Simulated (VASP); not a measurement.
# CoSi2 in VASP: work function with PBE

Aim: the work function of CoSi2 with PBE.

Program: VASP 6.6.1. These are calculated values, not measurements. Logs are shortened: lines on timing, memory, paths and dates and some standing lists are left out, and cuts for length are marked.

## (1) Starting point

The cell holds a slab with vacuum, 6 atoms: a = 3.867 Å, b = 3.867 Å, c = 29.830 Å, α = 90.00°, β = 90.00°, γ = 120.00°.

The cell was built by a generator and needn't be a form met in nature.

## (2) Work function, PBE

Contents of INCAR:

```
ALGO = Normal
DIPOL = 0.5 0.5 0.500
EDIFF = 1E-6
ENCUT = 520
GGA = PE
IDIPOL = 3
ISIF = 2
ISMEAR = 1
KPAR = 2
LASPH = T
LCHARG = T
LDIPOL = T
LREAL = F
LVACPOTAV = T
LVHAR = T
LWAVE = F
NELM = 100
PREC = Accurate
SIGMA = 0.1
```

Contents of KPOINTS:

```
k-points
0
Gamma
  10 10 1
```

Contents of POSCAR:

```
CoSi2                                   
1.0
    3.8668983000      0.0000000000      0.0000000000
   -1.9334491000      3.3488322000      0.0000000000
    0.0000000000      0.0000000000     29.8297357100
  Si              Co            
     4     2
Direct
     1.0000000000000000    1.0000000000000000    0.4275742737752016
     0.3333340000000007    0.6666659999999993    0.4742866920281269
     0.6666669999999968    0.3333330000000032    0.5257133079718731
     0.0000000000000000    0.0000000000000000    0.5724257262247983
     0.6666669999999968    0.3333330000000032    0.4487969475509574
     0.3333340000000007    0.6666659999999993    0.5512030524490428
```

Potentials or basis: VASP PAW PBE potentials, release 64 (Si, Co).

Launch:

```sh
$ cat potpaw_PBE.64/Si/POTCAR potpaw_PBE.64/Co/POTCAR > POTCAR
$ mpirun -np 2 vasp_std > vasp.out
```

OUTCAR:

```text
EDIFF = 1E-6
   ENCUT = 520
   GGA = PE
   ISIF = 2
   ISMEAR = 1
   LASPH = T
   LREAL = F
   NELM = 100
   PREC = Accurate

 ion  position               nearest neighbor table
   1  0.000  0.000  0.428-   5 2.32   5 2.32   5 2.32   2 2.63   2 2.63   2 2.63
   2  0.333  0.667  0.474-   6 2.29   5 2.36   5 2.36   5 2.36   1 2.63   1 2.63   1 2.63   3 2.71
                             3 2.71   3 2.71
   3  0.667  0.333  0.526-   5 2.29   6 2.36   6 2.36   6 2.36   4 2.63   4 2.63   4 2.63   2 2.71
                             2 2.71   2 2.71
   4  0.000  0.000  0.572-   6 2.32   6 2.32   6 2.32   3 2.63   3 2.63   3 2.63
   5  0.667  0.333  0.449-   3 2.29   1 2.32   1 2.32   1 2.32   2 2.36   2 2.36   2 2.36
   6  0.333  0.667  0.551-   2 2.29   4 2.32   4 2.32   4 2.32   3 2.36   3 2.36   3 2.36

  LATTYP: Found a hexagonal cell.
 ALAT       =     3.8668983000
 C/A-ratio  =     7.7141247056

  Lattice vectors:

 A1 = (   3.8668983000,   0.0000000000,   0.0000000000)
 A2 = (  -1.9334491000,   3.3488322000,   0.0000000000)
 A3 = (   0.0000000000,   0.0000000000,  29.8297357100)

Analysis of symmetry for initial positions (statically):
=====================================================================
 Subroutine PRICEL returns:
 Original cell was already a primitive cell.

 Routine SETGRP: Setting up the symmetry group for a
 hexagonal supercell.

 Subroutine GETGRP returns: Found 12 space group operations
 (whereof 12 operations were pure point group operations)
 out of a pool of 24 trial point group operations.

The static configuration has the point symmetry D_3d.

Analysis of symmetry for dynamics (positions and initial velocities):
=====================================================================
 Subroutine PRICEL returns:
 Original cell was already a primitive cell.

 Routine SETGRP: Setting up the symmetry group for a
 hexagonal supercell.

 Subroutine GETGRP returns: Found 12 space group operations
 (whereof 12 operations were pure point group operations)
 out of a pool of 24 trial point group operations.

The dynamic configuration has the point symmetry D_3d.

 Subroutine INISYM returns: Found 12 space group operations
 (whereof 12 operations are pure point group operations),
 and found     1 'primitive' translations

----------------------------------------------------------------------------------------

                                     Primitive cell

  volume of cell :     386.2830

  direct lattice vectors                    reciprocal lattice vectors
     3.866898300  0.000000000  0.000000000     0.258605198  0.149305775  0.000000000
    -1.933449100  3.348832200  0.000000000     0.000000000  0.298611558  0.000000000
     0.000000000  0.000000000 29.829735710     0.000000000  0.000000000  0.033523596

  length of vectors
     3.866898300  3.866898308 29.829735710     0.298611558  0.298611558  0.033523596

  position of ions in fractional coordinates (direct lattice)
     0.000000000  0.000000000  0.427574274
     0.333334000  0.666666000  0.474286692
     0.666667000  0.333333000  0.525713308
     0.000000000  0.000000000  0.572425726
     0.666667000  0.333333000  0.448796948
     0.333334000  0.666666000  0.551203052

  ion indices of the primitive-cell ions
   primitive index   ion index
                 1           1
                 2           2
                 3           3
                 4           4
                 5           5
                 6           6

----------------------------------------------------------------------------------------

 KPOINTS: k-points

Automatic generation of k-mesh.
 Grid dimensions read from file:
 generate k-points for:   10   10    1

 Generating k-lattice:

  Cartesian coordinates                     Fractional coordinates (reciprocal lattice)
     0.025860520  0.014930578  0.000000000     0.100000000 -0.000000000  0.000000000
     0.000000000  0.029861156  0.000000000     0.000000000  0.100000000  0.000000000
     0.000000000  0.000000000  0.033523596     0.000000000  0.000000000  1.000000000

  Length of vectors
     0.029861156  0.029861156  0.033523596

  Shift w.r.t. Gamma in fractional coordinates (k-lattice)
     0.000000000  0.000000000  0.000000000

 Subroutine IBZKPT returns following result:
 ===========================================

 Found     14 irreducible k-points:

 Following reciprocal coordinates:
            Coordinates               Weight
  0.000000  0.000000  0.000000      1.000000
  0.100000 -0.000000  0.000000      6.000000
  0.200000 -0.000000  0.000000      6.000000
  0.300000  0.000000  0.000000      6.000000
  0.400000 -0.000000  0.000000      6.000000
  0.500000 -0.000000  0.000000      3.000000
  0.100000  0.100000  0.000000      6.000000
  0.200000  0.100000  0.000000     12.000000
  0.300000  0.100000  0.000000     12.000000
  0.400000  0.100000  0.000000     12.000000
  0.200000  0.200000  0.000000      6.000000
  0.300000  0.200000  0.000000     12.000000
  0.400000  0.200000  0.000000      6.000000
  0.300000  0.300000  0.000000      6.000000
   k-points           NKPTS =     14   k-points in BZ     NKDIM =     14   number of bands    NBANDS=     21
   number of dos      NEDOS =    301   number of ions     NIONS =      6
   total plane-waves  NPLWV = 201600
   dimension x,y,z NGX =    30 NGY =   30 NGZ =  224
   dimension x,y,z NGXF=    60 NGYF=   60 NGZF=  448
   ions per type =               4   2
   NGX,Y,Z   is equivalent  to a cutoff of  12.90, 12.90, 12.48 a.u.
   NGXF,Y,Z  is equivalent  to a cutoff of  25.80, 25.80, 24.97 a.u.
 SYSTEM =  unknown system
   PREC   = accura    normal or accurate (medium, high low for compatibility)
   ISTART =      0    job   : 0-new  1-cont  2-samecut
   ICHARG =      2    charge: 1-file 2-atom 10-const
   ISPIN  =      1    spin polarized calculation?
   LNONCOLLINEAR =      F non collinear calculations
   LSORBIT =      F    spin-orbit coupling
   LASPH  =      T    aspherical Exc in radial PAW
   ENCUT  =  520.0 eV  38.22 Ry    6.18 a.u.   7.19  7.19 55.46*2*pi/ulx,y,z
   NELM   =    100;   NELMIN=  2; NELMDL= -5     # of ELM steps
   EDIFF  = 0.1E-05   stopping-criterion for ELM
   LREAL  =      F    real-space projection
   EDIFFG = 0.1E-04   stopping-criterion for IOM
   NSW    =      0    number of steps for IOM
   IBRION =     -1    ionic relax: 0-MD 1-quasi-New 2-CG
   NFREE  =      0    steps in history (QN), initial steepest desc. (CG)
   ISIF   =      2    stress and relaxation
   ISYM   =      2    0-nonsym 1-usesym 2-fastsym
   POTIM  = 0.5000    time-step for ionic-motion
   TEBEG  =    0.0;   TEEND  =   0.0 temperature during run
   PSTRESS=    0.0 pullay stress
   NELECT =      34.0000    total number of electrons
   NUPDOWN=      -1.0000    fix difference up-down
   EMIN   =  10.00;   EMAX   =-10.00  energy-range for DOS
   EFERMI =   0.00;   METHOD = LEGACY
   ISMEAR =     1;   SIGMA  =   0.10  broadening in eV -4-tet -1-fermi 0-gaus
   EFERMI_NEDOS =   21; number of points for ismear=-14 and -15
   IALGO  =     38    algorithm
   IMIX   =      4    mixing-type and parameters
     AMIX     =   0.40;   BMIX     =  1.00
     AMIX_MAG =   1.60;   BMIX_MAG =  1.00
  volume/ion in A,a.u.               =      64.38       434.46
  Fermi-wavevector in a.u.,A,eV,Ry     =   0.728226  1.376147  7.215340  0.530313
  Thomas-Fermi vector in A             =   1.819646
   LORBIT       =      0    0 simple, 1 ext, 2 COOP (PROOUT), +10 PAW based schemes
   GGA     = PE    functional components
   LHFCALC =     F    Hartree Fock is set to
   AEXX    =    0.0000 exact exchange contribution
   IVDW    =     0    specifies the selected vdW correction
   LEPSILON=     F    determine dielectric tensor
   LRPA    =     F    only Hartree local field effects (RPA)
 non-spin polarized calculation
 Methfessel and Paxton  Order N= 1 SIGMA  =   0.10
  energy-cutoff  :      520.00
  volume of cell :      386.28
 maximum number of plane-waves:     10449
 NGX is ok and might be reduce to    30
   NGX = 15   NGY = 15   NGZ =111

 number of electron      33.9999987 magnetization

 dipolmoment           0.000000      0.000000     -0.000000 electrons x Angstroem

 Free energy of the ion-electron system (eV)
  ---------------------------------------------------
  ext. energy  EPLUGINS =         0.00000000
  ---------------------------------------------------
  free energy    TOTEN  =       -36.30478695 eV

  energy without entropy =      -36.30301612  energy(sigma->0) =      -36.30419667

 E-fermi :  -2.0831     XC(G=0):  -2.9965

 val. band max:       -2.1276733969   @ k =   0.1000   0.1000   0.0000
 cond. band min:      -2.0478809074   @ k =   0.3000   0.2000   0.0000
 fundamental gap:      0.0797924895
 Fermi energy:        -2.0830770636

 k-point     1 :       0.0000    0.0000    0.0000
  band No.  band energies     occupation
      1     -14.3811      2.00000
      2     -12.3827      2.00000
      3      -8.7846      2.00000
      4      -5.8264      2.00000
      5      -5.8264      2.00000
      6      -5.5949      2.00000
[... 13 lines left out ...]
     20       0.4223      0.00000
     21       0.4223      0.00000

 k-point     2 :       0.1000   -0.0000    0.0000
  band No.  band energies     occupation
      1     -14.2531      2.00000
      2     -12.2564      2.00000
      3      -8.7301      2.00000
      4      -6.3452      2.00000
      5      -5.8386      2.00000
      6      -5.7790      2.00000
[... 13 lines left out ...]
     20       0.2775      0.00000
     21       0.5077      0.00000
[... 247 lines left out ...]
      5      -7.4783      2.00000
      6      -6.2081      2.00000
[... 13 lines left out ...]
     20      -0.7450     -0.00000
     21       0.9610      0.00000

 k-point    14 :       0.3000    0.3000    0.0000
  band No.  band energies     occupation
      1     -11.1821      2.00000
      2     -10.3261      2.00000
      3      -9.9176      2.00000
      4      -9.4328      2.00000
      5      -7.2993      2.00000
      6      -6.7465      2.00000
[... 13 lines left out ...]
     20      -0.8319     -0.00000
     21       1.6208      0.00000

------------------------ aborting loop because EDIFF is reached ----------------------------------------

  FORCE on cell =-STRESS in cart. coord.  units (eV):
  Direction    XX          YY          ZZ          XY          YZ          ZX
  --------------------------------------------------------------------------------------
  -------------------------------------------------------------------------------------
  Total       -4.3013892     -4.3013893      0.0304671     -0.0000001     -0.0000000     -0.0000000
  in kB      -17.8407777    -17.8407781      0.1263678     -0.0000003     -0.0000000     -0.0000000
  external PRESSURE =     -11.8517293 kB  Pullay stress =       0.0000000 kB

 VOLUME and BASIS-vectors are now :
 -----------------------------------------------------------------------------
  energy-cutoff  :      520.00
  volume of cell :      386.28
      direct lattice vectors                 reciprocal lattice vectors
     3.866898300  0.000000000  0.000000000     0.258605198  0.149305775  0.000000000
    -1.933449100  3.348832200  0.000000000     0.000000000  0.298611558  0.000000000
     0.000000000  0.000000000 29.829735710     0.000000000  0.000000000  0.033523596

 POSITION                                       TOTAL-FORCE (eV/Angst)
 -----------------------------------------------------------------------------------
      0.00000      0.00000     12.75443         0.000000      0.000000      0.002351
      0.00000      2.23255     14.14785        -0.000000     -0.000000     -0.011750
      1.93345      1.11628     15.68189        -0.000000      0.000000      0.011750
      0.00000      0.00000     17.07531         0.000000     -0.000000     -0.002351
      1.93345      1.11628     13.38749        -0.000000      0.000000     -0.011181
      0.00000      2.23255     16.44224        -0.000000     -0.000000      0.011181
 -----------------------------------------------------------------------------------
    total drift:                               -0.000311      0.000180     -0.000000

  FREE ENERGIE OF THE ION-ELECTRON SYSTEM (eV)
  ---------------------------------------------------
  free  energy   TOTEN  =       -36.3047869472 eV

  energy  without entropy=      -36.3030161219  energy(sigma->0) =      -36.30419667

 vacuum level on the upper side and lower side of the slab         3.033         3.033
```

It took 2.4 min on 2 MPI ranks of Intel Xeon Platinum 8259CL at 2.50GHz (Skylake/Cascade Lake), shared host; peak memory 0.49 GiB.

What came out:

```yaml
Free_energy: -36.3048 eV
Largest_force: 0.012 eV/Å
Band_gap_on_the_k_mesh: none (metal or under the smearing width)
Work_function_of_the_upper_face: 5.12 eV
Work_function_of_the_lower_face: 5.12 eV
```

Forces on the atoms (eV/Å):
```
Si   0.000  0.000  0.002
Si   0.000  0.000 -0.012
Si   0.000  0.000  0.012
Si   0.000  0.000 -0.002
Co   0.000  0.000 -0.011
Co   0.000  0.000  0.011
```
